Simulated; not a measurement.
# Relaxing SrCo3

Computed with an electronic-structure code, DFT PBE, scalar-relativistic, plane waves, PAW. Cutoff 420 eV, Γ-centred k mesh, Gaussian smearing, collinear spin, first started from parallel moments.

The start puts SrCo3 on the Li3N structure type (P6/mmm, No. 191), with Sr in place of N, Co in place of Li, at a guessed volume.

```xyz
4
Lattice="4.1558 0.0000 0.0000 -2.0779 3.5990 0.0000 0.0000 0.0000 4.3860" Properties=species:S:1:pos:R:3 pbc="T T T"
Sr    0.0000    0.0000    0.0000
Co    0.0000    0.0000    2.1930
Co    0.0000    2.3994    0.0000
Co    2.0779    1.1997    0.0000
```

Cell and atoms relax at zero pressure; the relaxation can't lower the symmetry of the start. After a coarse first stage the cell is made exact in the group found at 0.06 Å.

Formation energies are uncorrected and refer to the elements' standard structures at the same level.

(1) Which crystal results?

(2) What are its volume, energy, gap and moment?

Answers

(1) It keeps P6/mmm (No. 191). The result has the Li3N structure. Conventional cell: a = 4.733 Å, c = 5.530 Å. Sr is coordinated by 8 Co at 2.73–2.76 Å; Co on Wyckoff site b (1 atom of the primitive cell) has 2 Sr at 2.76 Å; around Co on Wyckoff site c (2 atoms of the primitive cell) lie 3 Sr at 2.73 Å and 3 Co at 2.73 Å.

```xyz
4
Lattice="4.7329 0.0000 0.0000 -2.3664 4.0988 0.0000 0.0000 0.0000 5.5296" Properties=species:S:1:pos:R:3 pbc="T T T"
Sr    0.0000    0.0000    0.0000
Co    0.0000    0.0000    2.7648
Co    0.0000    2.7325    0.0000
Co    2.3664    1.3663    0.0000
```

(2) The volume per atom is 26.82 Å³, the density is 4.09 g/cm³ and the energy over the elements is 2.22 eV/atom. The gap on the 12×12×10 mesh is 0 eV (a metal). The net moment per atom is 1.31 μB and the largest site moment is 2.09 μB.

The final run used a 12×12×10 mesh on its 4-atom cell and 0.10 eV smearing. The k mesh leaves about 4 meV/atom of noise in metals. Symmetry constrained the relaxation, so the result can be a saddle point. The steps took about 12 core-minutes in all.